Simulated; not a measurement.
## Nb2O5 at a changed volume: ¹⁷O NMR of the central transition

Cell: a COD entry, relaxed with PBE at fixed cell and then changed (volume scaled by 1.02, ions relaxed).

Space group C2/c (No. 15); a = 12.8143, b = 4.9123, c = 5.5968 Å, β = 105.05°.

```csv
site,Wyckoff,site symmetry,x,y,z
Nb,8f,1,0.6402,0.2581,0.2492
O5,8f,1,0.3906,0.9452,0.0287
O9,8f,1,0.7944,0.0701,0.3723
O13,4e,2,0.5000,0.3949,0.2500
```

One atom of each set is listed; the run and its k-mesh use a cell of 14 atoms with edges of 6.86, 6.86, 5.60 Å.

All values are calculated (DFT, PBE, plane waves and PAW, scalar-relativistic, 420 eV cutoff, Γ-centred 5×5×5 k-points, Fermi–Dirac smearing 0.02 eV), not measured.

¹⁷O has I = 5/2 and Q = -25.58 mb (Pyykkö 2018); at 14.1 T its Larmor frequency is ν₀ = 81.4 MHz. Only the quadrupole interaction is simulated: positions count from each site's isotropic chemical shift, and J coupling is left out, as are shift anisotropy and dipolar coupling, which fast spinning averages.

Q: What does the ¹⁷O spectrum (fast magic-angle spinning) show for each site?

A: 

```json
{"site": "O5", "first shell": "2 Nb at 1.80–2.08 Å, angle 153°", "C_Q (MHz)": "-0.767", "η": "0.72", "P_Q (MHz)": "0.830", "δ_QIS (ppm)": "-0.623", "breadth (kHz)": "0.116"}
{"site": "O9", "first shell": "3 Nb at 1.95–2.23 Å", "C_Q (MHz)": "2.18", "η": "0.33", "P_Q (MHz)": "2.22", "δ_QIS (ppm)": "-4.45", "breadth (kHz)": "0.834"}
{"site": "O13", "first shell": "2 Nb at 1.92 Å, angle 139°", "C_Q (MHz)": "1.33", "η": "0.91", "P_Q (MHz)": "1.50", "δ_QIS (ppm)": "-2.04", "breadth (kHz)": "0.371"}
```

δ_QIS = −(ν_Q²/30ν₀²)[I(I+1) − 3/4](1 + η²/3) × 10⁶ ppm with ν_Q = 3|C_Q|/[2I(2I−1)]; it falls as 1/B₀² in ppm, and the breadth as 1/B₀ in kHz.

Without spin–orbit coupling (the program notes it for Nb) the gradients can shift by some per cent, and by up to a factor of two, as the program warns.

Cost: the run behind this (14 atoms in its input) took 30 s of wall time on 4 threads of Intel Xeon Platinum 8488C (Sapphire Rapids), with a peak memory of 0.92 GiB. The command was `dft run input.yaml --threads 4 --pin off --max-ram 8192MiB --backend cpu --events-out ev --progress --plain --runs-dir out`. The host was shared, and the program was a development build.
